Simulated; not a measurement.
# SrAgAs: the cost of one run

Program: an electronic-structure code. Level of theory: DFT PBE, scalar-relativistic, plane waves, PAW. These are calculated values, not measurements.

## Step 1: The structure to begin with

Symmetry: P6_3/mmc, No. 194, hexagonal system. The conventional cell has a = 4.529 Å, b = 4.529 Å, c = 8.291 Å, α = 90.00°, β = 90.00°, γ = 120.00°. Around Sr (site symmetry -3m) lie 6 Ag at 3.34 Å and 6 As at 3.34 Å. Ag (site symmetry -6m2) has 3 As at 2.61 Å as nearest neighbours. Around As (site symmetry -6m2) lie 3 Ag at 2.61 Å and 6 Sr at 3.34 Å.

Structure file:

```cif
data_structure
_symmetry_space_group_name_H-M 'P6_3/mmc'
_symmetry_Int_Tables_number 194
_cell_length_a 4.5290
_cell_length_b 4.5290
_cell_length_c 8.2910
_cell_angle_alpha 90.000
_cell_angle_beta 90.000
_cell_angle_gamma 120.000
_cell_volume 147.28
loop_
_atom_site_label
_atom_site_type_symbol
_atom_site_symmetry_multiplicity
_atom_site_Wyckoff_symbol
_atom_site_fract_x
_atom_site_fract_y
_atom_site_fract_z
_atom_site_occupancy
Sr1 Sr 2 a 0.00000 0.00000 0.00000 1
Ag1 Ag 2 d 0.33333 0.66667 0.75000 1
As1 As 2 c 0.33333 0.66667 0.25000 1
```

The structure comes from the Crystallography Open Database.

(A quick probe on a coarse mesh, which set the mesh and smearing, is not shown.)

## Step 3: The listed cell as it stands

Input file input.yaml:

```yaml
crystal:
  lattice:
    - [4.5290004097, 0.0, 0.0]
    - [-2.2645002049, 3.9222294086, 0.0]
    - [0.0, 0.0, 8.291]
  atoms:
    - { symbol: Sr, position: [0.0, 0.0, 0.0] }
    - { symbol: Sr, position: [0.0, 0.0, 0.5] }
    - { symbol: Ag, position: [0.3333333333, 0.6666666667, 0.75] }
    - { symbol: Ag, position: [0.6666666667, 0.3333333333, 0.25] }
    - { symbol: As, position: [0.3333333333, 0.6666666667, 0.25] }
    - { symbol: As, position: [0.6666666667, 0.3333333333, 0.75] }
basis:
  ecutwfc: 420
kpoints:
  mp_grid: { grid: [9, 9, 4] }
hamiltonian:
  xc: pbe
scf:
  occupations: { method: gaussian, width: 0.1 }
output:
  forces: true
  stress: true
  eigenvalues: true
  populations: true
```

Q: Estimate wall time and peak memory on 1 thread of an x86-64 CPU, shared host.

About 13 s, with a peak of 0.57 GiB.
